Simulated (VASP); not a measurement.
# OF2 (P1) in VASP: single point with r2SCAN

Aim: the single point of OF2 with r2SCAN.

All numbers are computed with VASP 6.6.1; they aren't measurements. Logs are shortened: lines on timing, memory, paths and dates and some standing lists are left out, and cuts for length are marked.

**1. The structure**

The typed cell holds 12 atoms: a = 5.455 Å, b = 5.265 Å, c = 5.221 Å, α = 60.33°, β = 61.45°, γ = 91.39°.

The cell was built by a generator and needn't be a form met in nature.

**2. Single point, r2SCAN**

Input file POSCAR:

```
OF2
1.0
   -0.0649896100      5.4528991200      0.1183464900
    5.2644577200     -0.0649896100     -0.0122119200
    2.6086185800      2.6078502900     -3.6955633900
O F
4 8
Direct
    0.3507960000      0.1100450000      0.7944140000
    0.1020790000      0.3657860000      0.2742430000
    0.6532260000      0.8874070000      0.2094460000
    0.8993930000      0.6585160000      0.6972670000
    0.6012590000      0.2070290000      0.6099770000
    0.2258740000      0.2825090000      0.1207310000
    0.2969260000      0.2067380000      0.5821160000
    0.2070290000      0.5782530000      0.0850450000
    0.3797000000      0.8097390000      0.3873020000
    0.8209540000      0.3532980000      0.8901260000
    0.7099320000      0.7951540000      0.4138470000
    0.7986250000      0.7038720000      0.8801220000
```

Input file INCAR.step1:

```
SYSTEM = OF2
PREC     = Accurate       ! precision mode
ENCUT    = 520            ! plane-wave cutoff, eV
ISMEAR   = -1             ! smearing method
SIGMA    = 0.0477         ! smearing width, eV
LREAL    = .FALSE.        ! projectors in reciprocal space
LASPH    = .TRUE.         ! aspherical terms in the spheres
NELM     = 100            ! most SCF steps
NBANDS   = 52             ! bands
GGA      = PE             ! functional
ALGO     = Normal         ! electronic algorithm
EDIFF    = 1E-4           ! SCF threshold, eV
LWAVE    = .TRUE.         ! write WAVECAR
LCHARG   = .FALSE.        ! write CHGCAR
```

Input file INCAR.step2:

```
SYSTEM = OF2
PREC     = Accurate       ! precision mode
ENCUT    = 520            ! plane-wave cutoff, eV
EDIFF    = 1E-6           ! SCF threshold, eV
ISMEAR   = -1             ! smearing method
SIGMA    = 0.0477         ! smearing width, eV
LREAL    = .FALSE.        ! projectors in reciprocal space
LASPH    = .TRUE.         ! aspherical terms in the spheres
NELM     = 100            ! most SCF steps
ALGO     = Normal         ! electronic algorithm
ISIF     = 2              ! what is computed and relaxed
LWAVE    = .FALSE.        ! write WAVECAR
LCHARG   = .FALSE.        ! write CHGCAR
METAGGA  = R2SCAN         ! meta-GGA
LMIXTAU  = .TRUE.       
NBANDS   = 52             ! bands
ISTART   = 1
```

Input file KPOINTS:

```
Automatic mesh
0
G
  4 4 5
  0 0 0
```

Potentials or basis: VASP PAW PBE potentials, release 64 (O, F).

On the command line:

```console
$ cat potpaw_PBE.64/O/POTCAR potpaw_PBE.64/F/POTCAR > POTCAR
$ cp INCAR.step1 INCAR
$ mpirun -np 1 vasp_std > vasp.out
$ cp INCAR.step2 INCAR
$ mpirun -np 1 vasp_std > vasp.out
```

OUTCAR:

```text
SYSTEM = OF2
   PREC = Accurate
   ENCUT = 520
   EDIFF = 1E-6
   ISMEAR = -1
   LREAL = .FALSE.
   LASPH = .TRUE.
   NELM = 100
   ISIF = 2
   METAGGA = R2SCAN
   ISTART = 1

 ion  position               nearest neighbor table
   1  0.351  0.110  0.794-   5 1.13   7 1.16
   2  0.102  0.366  0.274-   8 0.94   6 1.07
   3  0.653  0.887  0.209-  11 1.13   9 1.24
   4  0.899  0.659  0.697-  12 1.00  10 1.32
   5  0.601  0.207  0.610-   1 1.13   7 1.73
   6  0.226  0.283  0.121-   2 1.07   8 1.49
   7  0.297  0.207  0.582-   1 1.16   5 1.73
   8  0.207  0.578  0.085-   2 0.94   6 1.49
   9  0.380  0.810  0.387-   3 1.24  11 1.87
  10  0.821  0.353  0.890-   4 1.32  12 1.83
  11  0.710  0.795  0.414-   3 1.13   9 1.87
  12  0.799  0.704  0.880-   4 1.00  10 1.83

 -----------------------------------------------------------------------------
|                                                                             |
|           W    W    AA    RRRRR   N    N  II  N    N   GGGG   !!!           |
|           W    W   A  A   R    R  NN   N  II  NN   N  G    G  !!!           |
|           W    W  A    A  R    R  N N  N  II  N N  N  G       !!!           |
|           W WW W  AAAAAA  RRRRR   N  N N  II  N  N N  G  GGG   !            |
|           WW  WW  A    A  R   R   N   NN  II  N   NN  G    G                |
|           W    W  A    A  R    R  N    N  II  N    N   GGGG   !!!           |
|                                                                             |
|     The distance between some ions is very small. Please check the          |
|     nearest-neighbor list in the OUTCAR file.                               |
|     I HOPE YOU KNOW WHAT YOU ARE DOING!                                     |
|                                                                             |
 -----------------------------------------------------------------------------

  LATTYP: Found a triclinic cell.
 ALAT       =     5.4545704097
 B/A-ratio  =     1.4066172997
 C/A-ratio  =     0.9572513188
 COS(alpha) =     0.0001209532
 COS(beta)  =     0.4779927024
 COS(gamma) =     0.7276030705

  Lattice vectors:

 A1 = (   0.0649896100,  -5.4528991200,  -0.1183464900)
 A2 = (   5.3294473300,  -5.5178887300,  -0.1305584100)
 A3 = (  -2.6086185800,  -2.6078502900,   3.6955633900)

Analysis of symmetry for initial positions (statically):
=====================================================================
 Subroutine PRICEL returns:
 Original cell was already a primitive cell.

 Routine SETGRP: Setting up the symmetry group for a
 triclinic supercell.

[... 154 lines left out ...]
   EFERMI_NEDOS =   21; number of points for ismear=-14 and -15
   IALGO  =     38    algorithm
   IMIX   =      4    mixing-type and parameters
     AMIX     =   0.40;   BMIX     =  1.00
     AMIX_MAG =   1.60;   BMIX_MAG =  1.00
  volume/ion in A,a.u.               =       8.96        60.48
  Fermi-wavevector in a.u.,A,eV,Ry     =   1.483364  2.803151 29.937827  2.200368
  Thomas-Fermi vector in A             =   2.597035
   LORBIT       =      0    0 simple, 1 ext, 2 COOP (PROOUT), +10 PAW based schemes
   METAGGA = R2SCAN    functional components
   LHFCALC =     F    Hartree Fock is set to
   AEXX    =    0.0000 exact exchange contribution
   IVDW    =     0    specifies the selected vdW correction
   LEPSILON=     F    determine dielectric tensor
   LRPA    =     F    only Hartree local field effects (RPA)
 non-spin polarized calculation
  energy-cutoff  :      520.00
  volume of cell :      107.54
 maximum number of plane-waves:      2926
 NGX is ok and might be reduce to    42
   NGX = 21   NGY = 19   NGZ = 19

 number of electron      79.9999998 magnetization

 Free energy of the ion-electron system (eV)
  ---------------------------------------------------
  ext. energy  EPLUGINS =         0.00000000
  ---------------------------------------------------
  free energy    TOTEN  =        -9.66032775 eV

  energy without entropy =       -9.66032775  energy(sigma->0) =       -9.66032775

 E-fermi :   4.7611     XC(G=0): -10.7377

 val. band max:        3.5452251285   @ k =   0.0000  -0.2500   0.4000
 cond. band min:       7.5276688092   @ k =   0.0000   0.5000   0.0000
 fundamental gap:      3.9824436808
 Fermi energy:         4.7611004239

 k-point     1 :       0.0000    0.0000    0.0000
  band No.  band energies     occupation
      1     -42.4604      2.00000
      2     -37.9180      2.00000
      3     -35.1360      2.00000
      4     -33.8854      2.00000
      5     -29.9471      2.00000
      6     -27.6785      2.00000
[... 1309 lines left out ...]
     51      14.9340      0.00000
     52      15.6707      0.00000

 [... further k-points ...]

------------------------ aborting loop because EDIFF is reached ----------------------------------------

  FORCE on cell =-STRESS in cart. coord.  units (eV):
  Direction    XX          YY          ZZ          XY          YZ          ZX
  --------------------------------------------------------------------------------------
  -------------------------------------------------------------------------------------
  Total      136.4214152     80.3615468    128.1641820    -11.6500538      4.7774810     -0.9996347
  in kB     2032.4585761   1197.2571511   1909.4391483   -173.5669700     71.1767449    -14.8929410
  external PRESSURE =    1713.0516251 kB  Pullay stress =       0.0000000 kB

 VOLUME and BASIS-vectors are now :
 -----------------------------------------------------------------------------
  energy-cutoff  :      520.00
  volume of cell :      107.54
      direct lattice vectors                 reciprocal lattice vectors
    -0.064989610  5.452899120  0.118346490     0.002529470  0.180613897  0.129239408
     5.264457720 -0.064989610 -0.012211920     0.190255704 -0.000637413  0.133847599
     2.608618580  2.607850290 -3.695563390    -0.000547693  0.005786074 -0.266898278

 POSITION                                       TOTAL-FORCE (eV/Angst)
 -----------------------------------------------------------------------------------
      2.62885      3.97742     -2.89564        -0.036875     -3.789445    -26.002540
      2.63443      1.24804     -1.00587       -25.378510    -14.844136    -77.996687
      5.17563      4.05051     -0.70755        -2.562262     -8.161420     20.241599
      5.22718      6.67987     -2.47840       -34.445913      4.527621     40.908792
      2.64202      4.85588     -2.18558         0.283045     23.327367     13.784093
      1.78752      1.52816     -0.42289       -46.177551     11.704153     16.351424
      2.58758      3.12374     -2.11863        -0.884036    -19.352429     12.402781
      3.25258      1.31311     -0.29685        72.197654      2.532634     61.509371
      5.24848      3.02787     -1.39625         0.553742    -10.480974     -5.884341
      4.12857      6.77493     -3.19667        -6.993577      0.901034     -2.878927
      5.21949      4.89876     -1.45509         0.884326     18.020766    -14.535943
      5.94950      6.60430     -3.16663        42.559958     -4.385172    -37.899623
 -----------------------------------------------------------------------------------
    total drift:                               -0.009474     -0.002564      0.006063

  FREE ENERGIE OF THE ION-ELECTRON SYSTEM (eV)
  ---------------------------------------------------
  free  energy   TOTEN  =        -9.6603277531 eV

  energy  without entropy=       -9.6603277531  energy(sigma->0) =       -9.66032775
```

OSZICAR.step1:

```text
N       E                     dE             d eps       ncg     rms          rms(c)
DAV:   1     0.683693140898E+03    0.68369E+03   -0.50678E+04  4464   0.156E+03
DAV:   2     0.318543784303E+02   -0.65184E+03   -0.63269E+03  5280   0.412E+02
DAV:   3    -0.132514941764E+01   -0.33180E+02   -0.32935E+02  5272   0.944E+01
DAV:   4    -0.169422839412E+01   -0.36908E+00   -0.36820E+00  5148   0.107E+01
DAV:   5    -0.169917096306E+01   -0.49426E-02   -0.49403E-02  5028   0.118E+00    0.215E+01
DAV:   6     0.423629618360E+01    0.59355E+01   -0.58871E+00  5056   0.163E+01    0.110E+01
DAV:   7     0.560787454897E+01    0.13716E+01   -0.36873E+00  4992   0.122E+01    0.263E+00
DAV:   8     0.560181663313E+01   -0.60579E-02   -0.31629E-01  5020   0.357E+00    0.955E-01
DAV:   9     0.560110443410E+01   -0.71220E-03   -0.12700E-02  5184   0.903E-01    0.349E-01
DAV:  10     0.560091695655E+01   -0.18748E-03   -0.26691E-03  5100   0.324E-01    0.854E-02
DAV:  11     0.560091026145E+01   -0.66951E-05   -0.30832E-04  4084   0.146E-01
   1 F= 0.56009103E+01 E0= 0.56009103E+01  d E =-.299494E-11
```

Run time: 9.6 min. Hardware: 1 thread of AMD EPYC 9R45 (Zen 5), shared host; peak memory 0.32 GiB.

Results:

| Item | Value |
| --- | --- |
| Free energy | -9.6603 eV |
| Pressure | 171.3 GPa |
| Largest force | 94.881 eV/Å |
| Band gap on the k mesh | 3.98 eV, indirect (least direct gap 4.02 eV) |

Forces on the atoms (eV/Å):
```
O    -0.037  -3.789 -26.003
O   -25.379 -14.844 -77.997
O    -2.562  -8.161  20.242
O   -34.446   4.528  40.909
F     0.283  23.327  13.784
F   -46.178  11.704  16.351
F    -0.884 -19.352  12.403
F    72.198   2.533  61.509
F     0.554 -10.481  -5.884
F    -6.994   0.901  -2.879
F     0.884  18.021 -14.536
F    42.560  -4.385 -37.900
```

Caveat: the pressure on the cell as given is tens of GPa; the standard files for N, O and F lose accuracy on very short bonds; the PAW data sets were made with another functional, which shifts forces and pressure a little; an odd mesh through Γ misses points on the zone boundary, where band edges often lie.
